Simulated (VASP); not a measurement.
A run of VASP 6.6.1 is set up as follows.

INCAR

```
PREC     = Accurate       # precision mode
ENCUT    = 520            # plane-wave cutoff, eV
EDIFF    = 1E-6           # SCF threshold, eV
ISMEAR   = -1             # smearing method
SIGMA    = 0.02           # smearing width, eV
LREAL    = F              # projectors in reciprocal space
LASPH    = T              # aspherical terms in the spheres
NELM     = 100            # most SCF steps
ALGO     = Normal         # electronic algorithm
ISIF     = 2              # what is computed and relaxed
LWAVE    = F              # write WAVECAR
LCHARG   = F              # write CHGCAR
GGA      = PE             # functional
NBANDS   = 20             # bands
```

Contents of KPOINTS:

```
regular mesh
0
Gamma
  6 6 6
```

File POSCAR:

```
SnTe2
1.0
    2.0775601599      1.1994799176      6.1992354686
   -2.0775601599      1.1994799176      6.1992354686
    0.0000000000     -2.3989598352      6.1992354686
Sn Te
1 2
Direct
   -0.0010738712     -0.0010738712     -0.0010738712
    0.4360168981      0.4360168981      0.4360168981
    0.2317236398      0.2317236398      0.2317236398
```

Potentials or basis: VASP PAW PBE potentials, release 64 (Sn_d, Te).

The run is started by

```sh
$ cat potpaw_PBE.64/Sn_d/POTCAR potpaw_PBE.64/Te/POTCAR > POTCAR
$ mpirun -np 1 vasp_std > vasp.out
```

Problem. Predict the pressure.

Solution. 1.7 GPa.

Problem. Predict the band gap on the k mesh.

Solution. None (metal or under the smearing width).

Problem. What does it give for the largest force?

Solution. 0.251 eV/Å.

Stress tensor (GPa, compression positive):
```
1.68 0.00 0.00
0.00 1.68 0.00
0.00 0.00 1.85
```

Spin-orbit coupling is left out, which matters for the levels of Te.

Cost: the PBE single point behind this (3 atoms in its input) took 92 s on one MPI rank of Intel Xeon Platinum 8259CL (Skylake/Cascade Lake). The host was shared with other jobs, which can slow a run.
